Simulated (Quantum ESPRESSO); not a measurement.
# KCl (Sylvite): modes at Γ and the response to a field

Which modes does KCl (Sylvite) have at the zone centre?

Calculated with Quantum ESPRESSO 7.5; DFT LDA, scalar-relativistic, plane waves, PseudoDojo norm-conserving pseudopotentials.

## (1) The starting structure

Symmetry: Fm-3m, No. 225, cubic system. Conventional cell: a = 6.293 Å, b = 6.293 Å, c = 6.293 Å, α = 90.00°, β = 90.00°, γ = 90.00°. Nearest to K lie 6 Cl at 3.15 Å. Cl has 6 K at 3.15 Å nearest. Farther neighbours and most contacts between anions are not listed.

## (2) A first look

A cheap run with smearing and empty bands tells whether the crystal has a gap, which decides between fixed occupations and smearing later on.

The input, probe.in:

```
&control
   calculation = 'scf'
   prefix = 'x'
   outdir = './tmp'
   pseudo_dir = './pseudo'
   tprnfor = .true.
   tstress = .true.
   verbosity = 'high'
/
&system
   ibrav = 2
   celldm(1) = 11.89193312
   nat = 2
   ntyp = 2
   ecutwfc = 79.0
   occupations = 'smearing'
   smearing = 'gaussian'
   degauss = 0.01
/
&electrons
   conv_thr = 1.0d-07
   mixing_beta = 0.7
   electron_maxstep = 100
/
ATOMIC_SPECIES
 K      39.0983  K.upf
 Cl     35.4500  Cl.upf
ATOMIC_POSITIONS crystal
 K      0.000000000   0.000000000   0.000000000
 Cl     0.500000000   0.500000000   0.500000000
K_POINTS automatic
 6 6 6 0 0 0
```

Started as:

```
$ OMP_NUM_THREADS=1 mpirun -n 4 pw.x -nk 4 -in probe.in > probe.out
```

The program printed:

```text
[banners, grids, parts of the stress and lines that vanish by symmetry left out]
Program PWSCF v.7.5
     bravais-lattice index     =            2
     lattice parameter (alat)  =      11.8919  a.u.
[...]
kinetic-energy cutoff     =      79.0000  Ry
     charge density cutoff     =     316.0000  Ry
     scf convergence threshold =      1.0E-07
[...]
Exchange-correlation= SLA  PW   NOGX NOGC
                           (   1   4   0   0   0   0   0)
[...]
48 Sym. Ops., with inversion, found
[...]
(     0          1          0      )
                  (     0          0          1      )
[...]
(  0.0000000  1.0000000  0.0000000 )
                  (  0.0000000  0.0000000  1.0000000 )
[...]
(     1          0         -1      )
                  (     0          0         -1      )
[...]
(     0          1         -1      )
                  (     0          1          0      )
[...]
( -1.0000000  0.0000000  0.0000000 )
                  (  0.0000000  1.0000000  0.0000000 )
[...]
number of k points=    16  Gaussian smearing, width (Ry)=  0.0100
[...]
c_bands:  1 eigenvalues not converged
[...]
End of self-consistent calculation
[...]
the Fermi energy is     2.8717 ev
!    total energy              =     -92.93010759 Ry
[...]
convergence has been achieved in   6 iterations
[...]
atom    1 type  1   force =     0.00000000    0.00000000   -0.00000000
     atom    2 type  2   force =     0.00000000    0.00000000    0.00000000
[...]
Total force =     0.000000     Total SCF correction =     0.000000
[...]
total   stress  (Ry/bohr**3)                   (kbar)     P=      -19.71
[...]
XML data file, charge density, pseudopotentials, collected wavefunctions

   JOB DONE.
```

Elapsed: 7.5 s, on 4 MPI ranks of Arm Neoverse N1, shared host; 29 s of CPU time.

This step gave:

```yaml
volume_per_atom: 31.15 Å³
pressure: -1.971 GPa
gap_on_the_k_mesh: 4.744 eV
```

A gap of 4.7 eV opens on this mesh, so the crystal is taken as an insulator; the start stands at -2.0 GPa.

## (3) Relaxation

The relaxation runs at a cutoff a fifth above that of the response, since stress converges more slowly with the basis than frequencies do. Forces and stress are brought to rest with tight thresholds.

The input, relax.in:

```
&control
   calculation = 'vc-relax'
   prefix = 'x'
   outdir = './tmp'
   pseudo_dir = './pseudo'
   tprnfor = .true.
   tstress = .true.
   forc_conv_thr = 2.0d-05
   etot_conv_thr = 1.0d-07
   nstep = 40
/
&system
   ibrav = 2
   celldm(1) = 11.89193312
   nat = 2
   ntyp = 2
   ecutwfc = 95
   occupations = 'fixed'
   nbnd = 10
/
&electrons
   conv_thr = 1.0d-11
   mixing_beta = 0.7
   electron_maxstep = 100
/
&ions
/
&cell
   press_conv_thr = 0.2
/
ATOMIC_SPECIES
 K      39.0983  K.upf
 Cl     35.4500  Cl.upf
ATOMIC_POSITIONS crystal
 K      0.000000000   0.000000000   0.000000000
 Cl     0.500000000   0.500000000   0.500000000
K_POINTS automatic
 6 6 6 0 0 0
```

Started as:

```
$ OMP_NUM_THREADS=1 mpirun -n 4 pw.x -nk 4 -in relax.in > relax.out
```

The program printed:

```text
[banners, grids, parts of the stress and lines that vanish by symmetry left out]
[banner, memory and clock lines left out]
Program PWSCF v.7.5

[...]
kinetic-energy cutoff     =      95.0000  Ry
     charge density cutoff     =     380.0000  Ry
     scf convergence threshold =      1.0E-11
[...]
energy convergence thresh.=      1.0E-07
     force convergence thresh. =      2.0E-05
     press convergence thresh. =      2.0E-01
     Exchange-correlation= SLA  PW   NOGX NOGC
                           (   1   4   0   0   0   0   0)
[...]
48 Sym. Ops., with inversion, found
[...]
number of k points=    16
[...]
End of self-consistent calculation
[...]
highest occupied, lowest unoccupied level (ev):     0.6387    5.3833
!    total energy              =     -92.93011915 Ry
[...]
convergence has been achieved in   9 iterations
[...]
atom    1 type  1   force =     0.00000000    0.00000000    0.00000000
     atom    2 type  2   force =    -0.00000000   -0.00000000   -0.00000000
     Total force =     0.000000     Total SCF correction =     0.000000
[...]
total   stress  (Ry/bohr**3)                   (kbar)     P=      -19.71
[...]
number of bfgs steps    =   0
[...]
CELL_PARAMETERS (alat= 11.89193312)
[...]
ATOMIC_POSITIONS (crystal)
K                0.0000000000        0.0000000000        0.0000000000
Cl               0.5000000000        0.5000000000        0.5000000000
[...]
New effective cutoffs (rho, wfc):  382.22   95.62
[...]
End of self-consistent calculation
[...]
highest occupied, lowest unoccupied level (ev):     0.7069    5.4847
!    total energy              =     -92.93066323 Ry
[...]
convergence has been achieved in   7 iterations
[...]
atom    1 type  1   force =     0.00000000   -0.00000000    0.00000000
     atom    2 type  2   force =     0.00000000   -0.00000000    0.00000000
     Total force =     0.000000     Total SCF correction =     0.000000
[...]
total   stress  (Ry/bohr**3)                   (kbar)     P=      -18.29
[...]
number of bfgs steps    =   1
[...]
WARNING: bfgs curvature condition failed, Theta= 0.868
[...]
CELL_PARAMETERS (alat= 11.89193312)
[...]
ATOMIC_POSITIONS (crystal)
K                0.0000000000        0.0000000000       -0.0000000000
Cl               0.5000000000        0.5000000000        0.5000000000
[...]
New effective cutoffs (rho, wfc):  386.10   96.59
[...]
End of self-consistent calculation
[...]
highest occupied, lowest unoccupied level (ev):     0.8116    5.6401
!    total energy              =     -92.93139368 Ry
[...]
convergence has been achieved in   8 iterations
[...]
atom    1 type  1   force =    -0.00000000   -0.00000000   -0.00000000
     atom    2 type  2   force =    -0.00000000    0.00000000   -0.00000000
     Total force =     0.000000     Total SCF correction =     0.000000
[...]
total   stress  (Ry/bohr**3)                   (kbar)     P=      -15.98
[...]
number of bfgs steps    =   2
[...]
CELL_PARAMETERS (alat= 11.89193312)
[...]
ATOMIC_POSITIONS (crystal)
[...]
New effective cutoffs (rho, wfc):  392.04   98.07
[...]
End of self-consistent calculation
[...]
atom    1 type  1   force =    -0.00000000   -0.00000000   -0.00000000
     atom    2 type  2   force =     0.00000000    0.00000000    0.00000000
     Total force =     0.000000     Total SCF correction =     0.000000
[...]
total   stress  (Ry/bohr**3)                   (kbar)     P=       -5.26
[...]
number of bfgs steps    =   4
[...]
CELL_PARAMETERS (alat= 11.89193312)
[...]
ATOMIC_POSITIONS (crystal)
[...]
New effective cutoffs (rho, wfc):  408.16  102.11
[...]
highest occupied, lowest unoccupied level (ev):     1.4271    6.5537
!    total energy              =     -92.93325810 Ry
[...]
convergence has been achieved in   8 iterations
[...]
atom    1 type  1   force =     0.00000000    0.00000000   -0.00000000
     atom    2 type  2   force =    -0.00000000    0.00000000   -0.00000000
     Total force =     0.000000     Total SCF correction =     0.000000
[...]
total   stress  (Ry/bohr**3)                   (kbar)     P=        0.70
[...]
number of bfgs steps    =   5
[...]
CELL_PARAMETERS (alat= 11.89193312)
[...]
ATOMIC_POSITIONS (crystal)
[...]
New effective cutoffs (rho, wfc):  407.34  101.90
[...]
highest occupied, lowest unoccupied level (ev):     1.4036    6.5189
!    total energy              =     -92.93326068 Ry
[...]
convergence has been achieved in   7 iterations
[...]
atom    1 type  1   force =     0.00000000    0.00000000    0.00000000
     atom    2 type  2   force =    -0.00000000    0.00000000   -0.00000000
     Total force =     0.000000     Total SCF correction =     0.000000
[...]
total   stress  (Ry/bohr**3)                   (kbar)     P=       -0.03
[...]
number of bfgs steps    =   6
[...]
CELL_PARAMETERS (alat= 11.89193312)
[...]
ATOMIC_POSITIONS (crystal)
[...]
New effective cutoffs (rho, wfc):  407.38  101.91
[...]
End of self-consistent calculation
[...]
highest occupied, lowest unoccupied level (ev):     1.4046    6.5204
!    total energy              =     -92.93326069 Ry
[...]
convergence has been achieved in   4 iterations
[...]
atom    1 type  1   force =     0.00000000    0.00000000    0.00000000
     atom    2 type  2   force =     0.00000000    0.00000000   -0.00000000
     Total force =     0.000000     Total SCF correction =     0.000000
[...]
total   stress  (Ry/bohr**3)                   (kbar)     P=       -0.00
[...]
bfgs converged in   8 scf cycles and   7 bfgs steps
[...]
End of BFGS Geometry Optimization
     Final enthalpy           =     -92.9332606888 Ry
     File ./tmp/x.bfgs deleted, as requested
[...]
CELL_PARAMETERS (alat= 11.89193312)
[...]
ATOMIC_POSITIONS (crystal)
K                0.0000000000       -0.0000000000        0.0000000000
Cl               0.5000000000        0.5000000000        0.5000000000
[...]
Final scf calculation at the relaxed structure.
[...]
kinetic-energy cutoff     =      95.0000  Ry
     charge density cutoff     =     380.0000  Ry
     scf convergence threshold =      1.0E-13
[...]
press convergence thresh. =      2.0E-01
     Exchange-correlation= SLA  PW   NOGX NOGC
                           (   1   4   0   0   0   0   0)
[...]
48 Sym. Ops., with inversion, found
[...]
number of k points=    16
[...]
c_bands:  1 eigenvalues not converged
[...]
End of self-consistent calculation
[...]
highest occupied, lowest unoccupied level (ev):     1.4046    6.5204
!    total energy              =     -92.93325961 Ry
[...]
convergence has been achieved in  11 iterations
[...]
atom    1 type  1   force =     0.00000000   -0.00000000    0.00000000
     atom    2 type  2   force =     0.00000000    0.00000000    0.00000000
     Total force =     0.000000     Total SCF correction =     0.000000
[...]
total   stress  (Ry/bohr**3)                   (kbar)     P=       -0.01
[...]
XML data file, charge density, pseudopotentials, collected wavefunctions
```

The job ended after 1.8 min (4 MPI ranks).

Relaxation path:

| step | energy less that of the first step (eV) | largest force (eV/Å) | pressure (GPa) | volume (Å³) |
| --- | --- | --- | --- | --- |
| 1 | 0.0000 | 0.0000 | -1.97 | 62.30 |
| 2 | -0.0074 | 0.0000 | -1.83 | 61.68 |
| 3 | -0.0173 | 0.0000 | -1.60 | 60.75 |
| 4 | -0.0294 | 0.0000 | -1.21 | 59.38 |
| 5 | -0.0406 | 0.0000 | -0.53 | 57.35 |
| 6 | -0.0427 | 0.0000 | 0.07 | 55.89 |
| 7 | -0.0427 | 0.0000 | 0.00 | 56.06 |
| 8 | -0.0427 | 0.0000 | 0.00 | 56.05 |
| 9 | -0.0427 | 0.0000 | 0.00 | 56.05 |

| conventional cell, symmetrised | before | after | change |
| --- | --- | --- | --- |
| a (Å) | 6.293 | 6.075 | -3.5 % |
| b (Å) | 6.293 | 6.075 | -3.5 % |
| c (Å) | 6.293 | 6.075 | -3.5 % |
| volume (Å³/atom) | 31.15 | 28.03 | -10.0 % |

Final coordinates:

```cif
data_structure
_symmetry_space_group_name_H-M 'P 1'
_symmetry_Int_Tables_number 1
_cell_length_a 4.2957
_cell_length_b 4.2957
_cell_length_c 4.2957
_cell_angle_alpha 60.000
_cell_angle_beta 60.000
_cell_angle_gamma 60.000
_cell_volume 56.05
loop_
_atom_site_label
_atom_site_type_symbol
_atom_site_fract_x
_atom_site_fract_y
_atom_site_fract_z
_atom_site_occupancy
K1 K 0.00000 0.00000 0.00000 1
Cl2 Cl 0.50000 0.50000 0.50000 1
```

The last row of the table of steps is pw.x's closing run on a basis chosen anew for the final cell, so its energy can jump.

Numbers from this step:

```
volume per atom   : 28.03 Å³
pressure          : -0.001 GPa
gap on the k-mesh : 5.116 eV
```

The volume changes by -10.0 % from the cell with which this run began.

## (4) Ground state

The response is built on this ground state, so it is converged far tighter than an energy would need. With a gap, occupations are fixed, which also allows the response to an electric field.

The input, scf.in:

```
&control
   calculation = 'scf'
   prefix = 'x'
   outdir = './tmp'
   pseudo_dir = './pseudo'
   tprnfor = .true.
   tstress = .true.
/
&system
   ibrav = 2
   celldm(1) = 11.48020528
   nat = 2
   ntyp = 2
   ecutwfc = 79.0
   occupations = 'fixed'
   nbnd = 10
/
&electrons
   conv_thr = 1.0d-12
   mixing_beta = 0.7
   electron_maxstep = 100
/
ATOMIC_SPECIES
 K      39.0983  K.upf
 Cl     35.4500  Cl.upf
ATOMIC_POSITIONS crystal
 K      0.000000000   0.000000000   0.000000000
 Cl     0.500000000   0.500000000   0.500000000
K_POINTS automatic
 8 8 8 0 0 0
```

Started as:

```
$ OMP_NUM_THREADS=1 mpirun -n 4 pw.x -nk 4 -in scf.in > scf.out
```

The program printed:

```text
[banners, grids, parts of the stress and lines that vanish by symmetry left out]
[banner, memory and clock lines left out]
Program PWSCF v.7.5

[...]
kinetic-energy cutoff     =      79.0000  Ry
     charge density cutoff     =     316.0000  Ry
     scf convergence threshold =      1.0E-12
[...]
Exchange-correlation= SLA  PW   NOGX NOGC
                           (   1   4   0   0   0   0   0)
[...]
48 Sym. Ops., with inversion, found
[...]
number of k points=    29
[...]
End of self-consistent calculation
[...]
highest occupied, lowest unoccupied level (ev):     1.4046    6.5204
!    total energy              =     -92.93324832 Ry
[...]
convergence has been achieved in  10 iterations
[...]
atom    1 type  1   force =     0.00000000    0.00000000    0.00000000
     atom    2 type  2   force =     0.00000000    0.00000000   -0.00000000
     Total force =     0.000000     Total SCF correction =     0.000000
[...]
total   stress  (Ry/bohr**3)                   (kbar)     P=       -0.01
[...]
XML data file, charge density, pseudopotentials, collected wavefunctions
```

Wall time 17 s (4 MPI ranks); 68 s of CPU time.

The cell stands at -0.001 GPa, close enough for phonons.

(Part 1 of 4 ends here.)

[Host names and launcher messages were left out of these logs when they were recorded.]

[Logs are printed without paths, hosts, clocks, repeated set-up lines and the standing remarks that a program may print on its own settings, such as how far it seeks lower states.]

[Hosts, paths, dates, database ids (printed as entryN), source tags and the programs' standing remarks are cut or masked in the printed files.]
